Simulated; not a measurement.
The elements of this relaxed trial crystal are hidden behind letters.

```
lattice vectors (Å)
   4.3034    0.0000    0.0000
   0.0000    4.3034    0.0000
   0.0000    0.0000   18.3426
fractional positions
X 0.0000 0.0000 0.0000
Z 0.5000 0.5000 0.1580
Z 0.0000 0.0000 0.3289
Z 0.5000 0.5000 0.5000
Z 0.0000 0.0000 0.6711
Z 0.5000 0.5000 0.8420
Q 0.5000 0.0000 0.0718
Q 0.0000 0.5000 0.2434
Q 0.5000 0.0000 0.4145
Q 0.0000 0.5000 0.5855
Q 0.5000 0.0000 0.7566
Q 0.0000 0.5000 0.9282
```

All numbers below come from DFT PBE, scalar-relativistic, plane waves, PAW. Cutoff 420 eV, Γ-centred 6×6×2 mesh (12-atom cell), Gaussian smearing of 0.02 eV, no spin polarisation.

```
Space group                               : P-4m2 (No. 115)
Conventional cell                         : a = 4.303 Å, c = 18.343 Å
Volume per atom                           : 28.31 Å³
Density                                   : 5.38 g/cm³
Formation energy                          : −0.436 eV/atom
Gap on the 6×6×2 mesh of the 12-atom cell : 1.35 eV
```

Energies are uncorrected and count from the elements' standard states at the same level.

Problem. X is an s-block element of period 2, Z is a d-block element of period 4 and Q is a p-block element of period 5. Which elements are they?

Solution. X = Be, Z = Zn, Q = Te, so the formula is BeZn5Te6. Density times volume gives a mean mass of 5.38 × 28.31/1.6605 = 91.7 u per atom, and this set has 91.8 u. Among the elements that the hints allow, noble gases aside, only these give it. Around Be lie 4 Te at 2.52 Å; Zn on a site of symmetry 2mm has 4 Te at 2.66–2.67 Å; around Te on its first site lie 2 Be at 2.52 Å and 2 Zn at 2.67 Å; 4 more sites not described.

These runs have no spin–orbit coupling, which can matter for Te. Kohn–Sham gaps at this level usually fall short of measured ones. The missing spin–orbit coupling can work the other way here. Symmetry constrained the relaxation, so the result can be a saddle point.

Wall time of the runs with 12 atoms in the input, where recorded: PBE single point, 1.3 s; PBE cell relaxation, 12 s. They ran on 4 threads of AMD EPYC 9R45 (Zen 5). Launch command: `dft run input.yaml --threads 4 --pin off --max-ram 8192MiB --backend cpu --events-out ev --progress --plain --runs-dir out`. This isn't a like-for-like benchmark. The hosts were shared with other jobs. The program was a development build.
